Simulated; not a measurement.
## Relaxing vanadium (dhcp)

The calculation used DFT, BLYP, plane waves (420 eV) with PAW, scalar-relativistic. The PAW files were generated under PBE, with cores re-solved for the functional.

k-point mesh 13×13×4, Fermi-Dirac smearing 0.1 eV, no spin polarisation. Cell and atoms relax.

Starting structure:

```yaml
crystal:
  lattice:
    - [2.6940739632, 0.0, 0.0]
    - [-1.3470369816, 2.3331364918, 0.0]
    - [0.0, 0.0, 8.7988455638]
  atoms:
    - { symbol: V, position: [0.0, 0.0, 0.0] }
    - { symbol: V, position: [0.0, 0.0, 0.5] }
    - { symbol: V, position: [0.3333333333, 0.6666666667, 0.25] }
    - { symbol: V, position: [0.6666666667, 0.3333333333, 0.75] }
hamiltonian:
  xc: blyp
  pseudopotentials:
    kind: paw
    paw:
      V: "pseudopotentials/V.paw"
basis:
  ecutwfc: 420
  fft_grid_basis: typed
kpoints:
  mp_grid: { grid: [13, 13, 4], shift: [0, 0, 0] }
magnetization:
  spin_polarized: false
scf:
  occupations: { method: fermi_dirac, width: 0.1 }
relax:
  max_steps: 60
  f_tol: 0.01
  cell: {}
```

Q: What cell does the relaxation end in?

A: P6_3/mmc with a = 2.631 Å, c = 9.530 Å (c/a = 3.622); 14.28 Å³ per atom against 13.83 at the start (3.3 %).

Q: How much energy does the relaxation gain?

A: 28.6 meV per atom.

Path of the relaxation (the plane waves are chosen anew near the end, which can shift the energy a little):

```csv
step,E − E(final) (meV/atom),V (Å³/atom),P (GPa),max force (eV/Å)
0,28.61,13.827,5.84,0.000
1,17.07,14.408,-1.29,0.000
2,13.26,14.384,-1.10,0.000
3,9.63,14.376,-1.07,0.000
4,3.01,14.220,0.45,0.000
5,1.85,14.277,-0.16,0.000
6,1.42,14.261,-0.01,0.000
7,0.08,14.261,0.20,0.000
8,0.01,14.279,0.00,0.000
9,0.00,14.279,0.00,0.000
```

The BLYP relaxation behind this (4 atoms in its input) took 36 s (wall time) on 2 threads of Intel Xeon Platinum 8259CL (Skylake/Cascade Lake). The host was shared with other jobs. The program was a development build.
